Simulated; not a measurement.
Ti: energy change per atom and pressure against volume scale

Plane-wave DFT, scalar-relativistic PAW made under PBE with cores redone for the functional, no dispersion; the given relaxed cell is scaled uniformly, energy at zero smearing counts from the unscaled cell, pressure at the given Fermi-Dirac smearing is positive in compression. The results are calculated, by an electronic-structure code.

The cell before it is scaled or strained (space group Fm-3m, No. 225):
```
CELL_PARAMETERS angstrom
0.00000 2.05770 2.05770
2.05770 0.00000 2.05770
2.05770 2.05770 0.00000
ATOMIC_POSITIONS crystal
Ti 0.00000 0.00000 0.00000
```

Settings of every row: spin polarised no; functional PBE; wave cutoff 420 eV; smearing width 0.1 eV; k mesh 22x22x22.

Atom starting moment: 0 on all atoms.

Limits: the cell comes from a prototype or a list of computed structures and needn't be the stable phase.

| row | volume scale | V (Å³/atom) | energy change per atom (meV) | pressure (GPa) |
| --- | --- | --- | --- | --- |
| 1 | 0.88 | 15.334 | 96.74 | 16.95 |
| 2 | 0.92 | 16.031 | 39.35 | 10.27 |
| 3 | 0.96 | 16.728 | 8.55 | 4.68 |
| 4 | 1.04 | 18.122 | 10.05 | -3.91 |
| 5 | 1.08 | 18.819 | ? | ? |
| 6 | 1.12 | 19.516 | 74.25 | -9.9 |

Question: what energy change per atom and pressure should row 5 give?

Worked fit of energy change per atom. Take u = (V_r/V)^(2/3) − 1 with V_r = 16.728 Å³ an atom, which is twice the finite (Eulerian) strain; such expansions in the strain, on which the Birch-Murnaghan equation of state is built, carry the rest volume and the bulk modulus. The shown rows have u = 0.05972, 0.02878, 0, -0.05196, -0.09766. Least squares give energy change per atom = 8.314 + 667.2 × u + 13717.4 × u² meV; a straight line predicts inner rows, each left out in turn, worse (root mean square 39 against 0.82 meV). The rows lie off it by -0.34, 0.47, 0.24, -0.63, 0.27 (root mean square 0.42 meV). The withheld row has u = -0.07552, so the fit gives 8.314 + 667.2 × (-0.07552) + 13717.4 × (-0.07552)² = 36.16 meV.

The calculation gave 35.66 meV. The fit lies 0.50 meV (1.4 % of the value, 0.57 % of the column's range) above it; its largest miss of a shown row is 0.63 meV.

Worked fit of pressure. Take u = (V_r/V)^(2/3) − 1 with V_r = 16.728 Å³ an atom, which is twice the finite (Eulerian) strain; such expansions in the strain, on which the Birch-Murnaghan equation of state is built, carry the rest volume and the bulk modulus. The shown rows have u = 0.05972, 0.02878, 0, -0.05196, -0.09766. Least squares give pressure = 4.684 + 184.06 × u + 356 × u² GPa; a straight line predicts inner rows, each left out in turn, worse (root mean square 1 against 0.011 GPa). The rows lie off it by 0.00, -0.01, 0.00, 0.01, 0.00. The pressure vanishes at u = -0.0268, or V = 17.42 Å³ an atom, and there the bulk modulus at fixed shape and fractions is B = −V dP/dV = (2/3)(1 + u) dP/du = 107 GPa. The withheld row has u = -0.07552, so the fit gives 4.684 + 184.06 × (-0.07552) + 356 × (-0.07552)² = -7.19 GPa.

The calculation gave -7.17 GPa. The fit lies 0.02 GPa (0.074 % of the column's range) below it; its largest miss of a shown row is 0.01 GPa.

Time and hardware: 7 timed runs behind this (PBE equation of state) took 5.3 to 6.8 s of wall time each (median 6 s), on one thread (processor not recorded). The program was a development build.
